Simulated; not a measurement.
Input

```yaml
crystal:
  lattice:
    - [5.194474175, 0.0, 0.0]
    - [-2.5972370875, 4.4985465949, 0.0]
    - [0.0, 0.0, 3.163027458]
  atoms:
    - { symbol: Sn, position: [1.0, 0.0, 0.0] }
    - { symbol: Sn, position: [0.3333333333, 0.6666666667, 0.5] }
    - { symbol: Sn, position: [0.6666666667, 0.3333333333, 0.5] }
hamiltonian:
  xc: lda
  pseudopotentials:
    kind: paw
    paw:
      Sn: "pseudopotentials/Sn.paw"
basis:
  ecutwfc: 420
  fft_grid_basis: typed
kpoints:
  mp_grid: { grid: [8, 8, 11], shift: [0, 0, 0] }
magnetization:
  spin_polarized: false
scf:
  occupations: { method: fermi_dirac, width: 0.1 }
  lower_state_search: "off"
output:
  stress: true
```

and its output:

```
Warning: the record states the generating functional pbe (its physics header spells it `PBE`), which answers neither for hamiltonian.xc's functional nor for the lda family's — results may be inconsistent (PPs are generated against a specific XC)
Engine: dft, aarch64-unknown-linux-gnu
Pseudopotentials: kind: paw
Pseudopotential: Sn, paw, valence charge 14, recommended cutoff 420 eV (normal) 
Functional definition: SPW92
  exchange = slater_x
  correlation = pw_c
Crystal: 3 atoms, lattice volume = 73.912 Å³
Basis set: ecut = 420 eV, 1421 PW (Γ)
Bands: 25, of which v1, the nominal top of the filled ones, is band 21 counted from 1 (20 counted from 0)
Symmetry: 24 space group operations
Space group: P6/mmm (ITA 191), of the structure as read, at distance tolerance 4.2e-5 Å
k-points: 60 of 704
Non-local potential: Sn, projectors of the file, l = 0: 2, l = 1: 2, l = 2: 2, l = 3: 2
PAW form: soft (Blöchl's): semilocal exchange-correlation on the pseudo side does not see the compensation charge
PAW frozen core: Sn, regenerated for the run's functional, and the local potential with it (the file was generated under x = pbe(κ = 0.804, μ = 0.2195149727645171), c = pbe(β = 0.06672455060314922))
PAW one-centre angular grid: Sn, 590 points (default); XC on 64 Gauss nodes
Initial density: superposition of atomic densities (neutral atoms: chi_scale 0, normalization atom), corrected by the library's trained network
Initial wavefunctions: pseudopotential atomic-orbital guess
Functional: x = slater, c = lda
SCF iter   1: F=—  HF=-17638.425603 eV  |F-HF|=—  |Δ(HF+E_count)|=         —  Δρ=7.40e-3  dr2=1.84e-2  ethr=1.77e-3  ⟨swp⟩=7.7  Hψ=15874  notcnv=0  defer=31
automatic band count: the SCF goes on with 29 bands, as 25 were too few: the levels above may hold too much charge
SCF iter   2: F=—  HF=-17638.417932 eV  |F-HF|=—  |Δ(HF+E_count)|=   7.67e-3  Δρ=3.90e-3  dr2=5.57e-3  ethr=4.39e-5  ⟨swp⟩=1.7  Hψ=2773  notcnv=0  defer=32
SCF iter   3: F=—  HF=-17638.416118 eV  |F-HF|=—  |Δ(HF+E_count)|=   1.81e-3  Δρ=5.78e-4  dr2=3.41e-4  ethr=1.33e-5  ⟨swp⟩=2.4  Hψ=2715  notcnv=0  defer=32
SCF iter   4: F=—  HF=-17638.416022 eV  |F-HF|=—  |Δ(HF+E_count)|=   9.57e-5  Δρ=2.12e-4  dr2=2.20e-5  ethr=8.12e-7  ⟨swp⟩=2.0  Hψ=2931  notcnv=0  defer=32
SCF iter   5: F=—  HF=-17638.416009 eV  |F-HF|=—  |Δ(HF+E_count)|=   1.33e-5  Δρ=7.64e-5  dr2=4.29e-6  ethr=5.25e-8  ⟨swp⟩=2.0  Hψ=2935  notcnv=0  defer=32
SCF iter   6: F=—  HF=-17638.416007 eV  |F-HF|=—  |Δ(HF+E_count)|=   1.87e-6  Δρ=2.61e-5  dr2=4.51e-7  ethr=1.02e-8  ⟨swp⟩=2.1  Hψ=2688  notcnv=0  defer=32
SCF iter   7: F=-17638.416007 eV  HF=-17638.416007 eV  |F-HF|=7.61e-8  |Δ(HF+E_count)|=   1.54e-7  Δρ=1.07e-5  dr2=6.23e-8  ethr=2.38e-10  ⟨swp⟩=5.0  Hψ=6152  notcnv=0
SCF 1 converged in 7 iterations: F = -17638.416007 eV  dr2 = 6.23e-8
SCF converged after 7 iterations
Free energy (F): -17638.416007 eV
Harris-Foulkes:  -17638.416007 eV  (|F-HF|=7.61e-8)
Internal energy: -17638.352061 eV  (E = F + TS)
E sigma→0 (E₀):  -17638.384034 eV
Entropy (-TS):   -0.063946 eV (-21.315 meV/atom)
Fermi energy:    12.010539 eV
--- Per-component energies (eV) ---
  E_band       = -194.673927
  E_kinetic    = 566.397783
  E_local      = -2292.243131  (includes V_loc(G=0)·N_el)
  E_nonlocal   = -84.632442
  E_hartree    = 1487.174044
  E_xc         = -1140.544549
  E_vxc        = -299.915198  (∫ρ·V_xc dr)
  E_paw        = -11980.468988  (= ΣΔE_a)
  E_vpaw       = -1058.647404  (= ΣTr[D̂ρ^β])
  E_aug_tail   = -0.000001  (compensation charges beyond the density's cutoff)
  E_ewald      = -4195.309472
  E_core_change = 1.274695  (= ΣΔE_core)
  E_smearing   = -0.063946  (= −TS)
  E_closure    = -0.000000  (closes the sum)
  Σ components = -17638.416007   (vs F -17638.416007, Δ=0.00e0)
--- Stress (GPa, compression-positive) ---
        4.353533       0.000000       0.000000
        0.000000       4.353533       0.000000
        0.000000       0.000000       0.594230
  P = ⅓ Tr σ = 3.1004 GPa (31.004 kbar)
```

The run behind this (3 atoms in its input) needed 3.4 s of wall time on 2 threads of Arm Neoverse V2. The host was shared, and the program was a development build.
